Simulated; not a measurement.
# Cold compression of ZrO2 (rutile type)

```
CELL_PARAMETERS angstrom
4.90098 0.00000 0.00000
0.00000 4.90098 0.00000
0.00000 0.00000 3.26405
ATOMIC_POSITIONS crystal
Zr 0.00000 0.00000 0.00000
Zr 0.50000 0.50000 0.50000
O 0.30583 0.30583 0.00000
O 0.69417 0.69417 0.00000
O 0.80583 0.19417 0.50000
O 0.19417 0.80583 0.50000
```

The cell comes from a relaxation on PAW files under the same functional, begun from a prototype that needn't be the stable phase.

Its volume is scaled, and at each volume shape and atoms are relaxed on PAW files; all methods then take that cell.

All numbers are PBE results (scalar-relativistic) from the program, with a Γ-centred 7×7×11 k mesh, Fermi–Dirac smearing of 0.1 eV, no spin polarisation. Methods: LAPW: all electrons, basis error target 1 meV/atom; PAW: frozen-core files, cutoff 420 eV; crystal datasets: all electrons, by PAW datasets that the program makes for each cell; norm-conserving: pseudopotentials, cutoff 1240 eV; PAW (cutoff 1000 eV): frozen-core files, cutoff 1000 eV.

Energies are extrapolated to zero smearing and count from the unscaled cell; pressure is positive in compression; gaps take the mesh and a band path. No temperature or zero-point motion is included.

The structure type is held throughout; the real material can change phase at far lower pressure.

```csv
V/V0,V (Å³/atom),P LAPW (GPa),ΔE LAPW (eV/atom),P PAW − LAPW (GPa),ΔE PAW − LAPW (meV/atom),gap (eV),space group,shortest distance (Å)
1.00,13.07,0.01,0.000,0.01,0.0,3.56,P4_2/mnm,2.115
0.94,12.28,13.62,0.032,0.04,0.1,–,P4_2/mnm,2.062
0.88,11.50,32.4,0.142,0.09,0.4,–,P4_2/mnm,2.008
0.80,10.45,68.6,0.463,0.18,1.3,–,P4_2/mnm,1.936
0.72,9.41,?,?,?,?,?,?,?
0.62,8.10,237.7,2.507,0.21,5.0,3.44,P4_2/mnm,1.768
```

(1) Fit the Vinet equation to the LAPW pressures shown (residuals weighted by 1/(|P| + 0.03·Pmax)), and predict the pressure of the withheld row.

(2) At the smallest volume, how far do crystal datasets and norm-conserving and PAW (cutoff 1000 eV) lie from LAPW in pressure?

(3) How do the Löwdin populations by LAPW change from the unscaled cell to the last row?

Answers

(1) The fit gives V0 = 13.07 Å³/atom, B0 = 195 GPa and B0′ = 4.16. At 9.41 Å³/atom, x = (V/V0)^(1/3) = 0.8963, and P = 3·B0·(1 − x)/x²·exp[1.5·(B0′ − 1)·(1 − x)] = 123.4 GPa. The run itself gave 123.8 GPa (-0.3 % off) and ΔE = 1.078 eV/atom.

(2) crystal datasets: 0.00 GPa; norm-conserving: +0.04 GPa; PAW (cutoff 1000 eV): +0.10 GPa, on a LAPW pressure of 237.7 GPa.

(3) Zr 4s 1.96 → 1.91, Zr 4d 2.16 → 2.60, O 2s 1.73 → 1.62, O 2p 4.98 → 4.92 electrons an atom. These are projections on the shells that the free atoms fill; 0.18 e a cell lies outside them at the start and 0.19 e at the end.

Cost: 15 timed runs behind this (inputs of 6 atoms) took 8.8 s to 2.5 min of wall time each (median 22 s), on 2 threads of Intel Xeon at 2.5 GHz (Skylake/Cascade Lake). Launch command: `dft run input.yaml --threads 2 --pin off --max-ram 5120MiB --backend cpu --events-out ev --progress --plain --runs-dir out`. The hosts were shared with other jobs. The program was a development build.
